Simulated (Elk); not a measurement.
Here is an Elk 11.2.3 (patched build) calculation.

File elk.in:

```
tasks
  0

xctype
  20

rgkmax
  10.0

gmaxvr
  20.0

lmaxapw
  10

lmaxo
  10

nrmtscf
  1.5

nxlo
  2

lorbcnd
  .true.

nempty
  8

epspot
  1e-06

epsengy
  1e-05

maxscl
  120

stype
  3

swidth
  0.001837466

tforce
  .true.

sppath
  './'

avec
  5.77761146362 0.00000000000 0.00000000000
  0.00000000000 5.77761146362 0.00000000000
  0.00000000000 0.00000000000 8.11692735723

atoms
  2
  'Ag.in'
  1
  0.0086110000 -0.0030800000 -0.0068750000   0.000 0.000 0.000
  'Au.in'
  1
  0.4940160000 0.5032870000 0.4999110000   0.000 0.000 0.000

ngridk
  9 9 6
```

The input Ag.in:

```
 'Ag'                                       : spsymb
 'silver'                                   : spname
  -47.0000                                  : spzn
   196631.6998                              : spmass
  0.291730E-06    2.5200    45.2731    600    : rminsp, rmt, rmaxsp, nrmt
  15                                        : nstsp
   1   0   1   2.00000  T                   : nsp, lsp, ksp, occsp, spcore
   2   0   1   2.00000  T
   2   1   1   2.00000  T
   2   1   2   4.00000  T
   3   0   1   2.00000  T
   3   1   1   2.00000  T
   3   1   2   4.00000  T
   3   2   2   4.00000  T
   3   2   3   6.00000  T
   4   0   1   2.00000  F
   4   1   1   2.00000  F
   4   1   2   4.00000  F
   4   2   2   4.00000  F
   4   2   3   6.00000  F
   5   0   1   1.00000  F
   1                                        : apword
    0.1500   0  F                           : apwe0, apwdm, apwve
   0                                        : nlx
   6                                        : nlorb
   0   2                                    : lorbl, lorbord
    0.1500   0  F                           : lorbe0, lorbdm, lorbve
    0.1500   1  F
   1   2                                    : lorbl, lorbord
    0.1500   0  F                           : lorbe0, lorbdm, lorbve
    0.1500   1  F
   2   2                                    : lorbl, lorbord
    0.1500   0  F                           : lorbe0, lorbdm, lorbve
    0.1500   1  F
   0   2                                    : lorbl, lorbord
    0.1500   0  F                           : lorbe0, lorbdm, lorbve
   -3.4920   0  T
   1   2                                    : lorbl, lorbord
    0.1500   0  F                           : lorbe0, lorbdm, lorbve
   -2.0961   0  T
   2   2                                    : lorbl, lorbord
    0.1500   0  F                           : lorbe0, lorbdm, lorbve
   -0.2735   0  T
```

The input Au.in:

```
 'Au'                                       : spsymb
 'gold'                                     : spname
  -79.0000                                  : spzn
   359048.0562                              : spmass
  0.225018E-06    2.7100    44.0868    700    : rminsp, rmt, rmaxsp, nrmt
  22                                        : nstsp
   1   0   1   2.00000  T                   : nsp, lsp, ksp, occsp, spcore
   2   0   1   2.00000  T
   2   1   1   2.00000  T
   2   1   2   4.00000  T
   3   0   1   2.00000  T
   3   1   1   2.00000  T
   3   1   2   4.00000  T
   3   2   2   4.00000  T
   3   2   3   6.00000  T
   4   0   1   2.00000  T
   4   1   1   2.00000  T
   4   1   2   4.00000  T
   4   2   2   4.00000  T
   4   2   3   6.00000  T
   4   3   3   6.00000  F
   4   3   4   8.00000  F
   5   0   1   2.00000  T
   5   1   1   2.00000  F
   5   1   2   4.00000  F
   5   2   2   4.00000  F
   5   2   3   6.00000  F
   6   0   1   1.00000  F
   1                                        : apword
    0.1500   0  F                           : apwe0, apwdm, apwve
   0                                        : nlx
   7                                        : nlorb
   0   2                                    : lorbl, lorbord
    0.1500   0  F                           : lorbe0, lorbdm, lorbve
    0.1500   1  F
   1   2                                    : lorbl, lorbord
    0.1500   0  F                           : lorbe0, lorbdm, lorbve
    0.1500   1  F
   2   2                                    : lorbl, lorbord
    0.1500   0  F                           : lorbe0, lorbdm, lorbve
    0.1500   1  F
   3   2                                    : lorbl, lorbord
    0.1500   0  F                           : lorbe0, lorbdm, lorbve
    0.1500   1  F
   3   2                                    : lorbl, lorbord
    0.1500   0  F                           : lorbe0, lorbdm, lorbve
   -2.9275   0  T
   1   2                                    : lorbl, lorbord
    0.1500   0  F                           : lorbe0, lorbdm, lorbve
   -2.0422   0  T
   2   2                                    : lorbl, lorbord
    0.1500   0  F                           : lorbe0, lorbdm, lorbve
   -0.2406   0  T
```

Potentials or basis: APW+lo converged.

Run with:

```bash
$ OMP_NUM_THREADS=2 elk
```

Task: Predict the band gap on the k mesh.

Result: None (metal or under the smearing width).

Task: Predict the largest force.

Result: 0.095 eV/Å.

Task: Estimate the density of states at the Fermi level.

Result: 0.99 states/eV per cell.

Forces in eV/Å, atoms in the order of the input:
```
Ag  -0.051  0.022  0.078
Au   0.051 -0.022 -0.078
```

Caveat: forces at this basis size can be off by some per cent; some core charge leaks from the spheres. Spin-orbit coupling is left out, which matters for the levels of Au.

Run time: the PBE single point behind this (2 atoms in its input) took 22 min (wall time) on 2 threads of Arm Neoverse V2. The host was shared with other jobs.
